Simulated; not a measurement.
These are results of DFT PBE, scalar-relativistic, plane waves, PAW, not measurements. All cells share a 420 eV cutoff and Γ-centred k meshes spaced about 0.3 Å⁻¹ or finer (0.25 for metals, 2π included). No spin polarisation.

Temperature and zero-point effects are left out.

Two forms of NaGa4 were relaxed alike.

A.

```yaml
crystal:
  lattice:
    - [6.05239, 0.00000, 0.00000]
    - [0.00000, 6.05239, 0.00000]
    - [0.00000, 0.00000, 3.03654]
  atoms:
    - { symbol: Na, position: [0.50000, 0.50000, 0.00000] }
    - { symbol: Ga, position: [0.29618, 0.00000, 0.50000] }
    - { symbol: Ga, position: [0.70382, 0.00000, 0.50000] }
    - { symbol: Ga, position: [0.00000, 0.29618, 0.50000] }
    - { symbol: Ga, position: [0.00000, 0.70382, 0.50000] }
```

B.

```yaml
crystal:
  lattice:
    - [3.02496, 0.00000, 0.00000]
    - [0.00000, 3.02496, 0.00000]
    - [0.00000, 0.00000, 11.10928]
  atoms:
    - { symbol: Na, position: [0.00000, 0.00000, 0.00000] }
    - { symbol: Ga, position: [0.50000, 0.50000, 0.78489] }
    - { symbol: Ga, position: [0.50000, 0.50000, 0.21511] }
    - { symbol: Ga, position: [0.00000, 0.00000, 0.38443] }
    - { symbol: Ga, position: [0.00000, 0.00000, 0.61557] }
```

Question: Which form is favoured at zero pressure, and by what margin per atom?

Answer: B is lower, by 41 meV/atom. A has space group P4/mmm (No. 123), 22.2 Å³/atom and no gap on its mesh; B has space group P4/mmm (No. 123), 20.3 Å³/atom and no gap. Counting all near atoms (those within 1.25 times the shortest distance at each site; a plus sign parts nearer from farther groups; a slash parts the counts of unlike sites), A has Na 2+16, Ga 3+2 and B has Na 12, Ga 1+8/12. The denser one is the lower, and pressure would at first widen the difference. In A, Na has 2 Na at 3.04 Å; Ga is surrounded by 3 Ga at 2.47–2.54 Å. In B, around Na lie 4 Na at 3.02 Å and 8 Ga at 3.21 Å; Ga on its first site is surrounded by 4 Ga at 2.85 Å, 4 Ga at 3.02 Å and 4 Na at 3.21 Å; around Ga on its second site lie 1 Ga at 2.57 Å, 4 Ga at 2.85 Å and 4 Ga at 3.02 Å. Both come from trial cells of a structure search, whose lowest cell (I4/mmm, 20.7 Å³/atom) lies 109 meV/atom below the lower of the two. The part of the Crystallography Open Database at hand lists NaGa4 in space group No. 139, which no cell shown has.

Cells relaxed within their symmetry can be saddle points. Some structure types and database cells were kept out of the candidates from the start, so a known form may be missing.

Cost: 3 of the runs behind this (PBE cell relaxation; inputs of 5 atoms) took 26 to 96 s of wall time each, on one thread of Intel Xeon at 2.7 GHz. Launch command: `dft run input.yaml --threads 1 --pin off --max-ram 2560MiB --backend cpu --events-out ev --progress --plain --runs-dir out`. The hosts were shared, so the times are rough. The program was a development build.
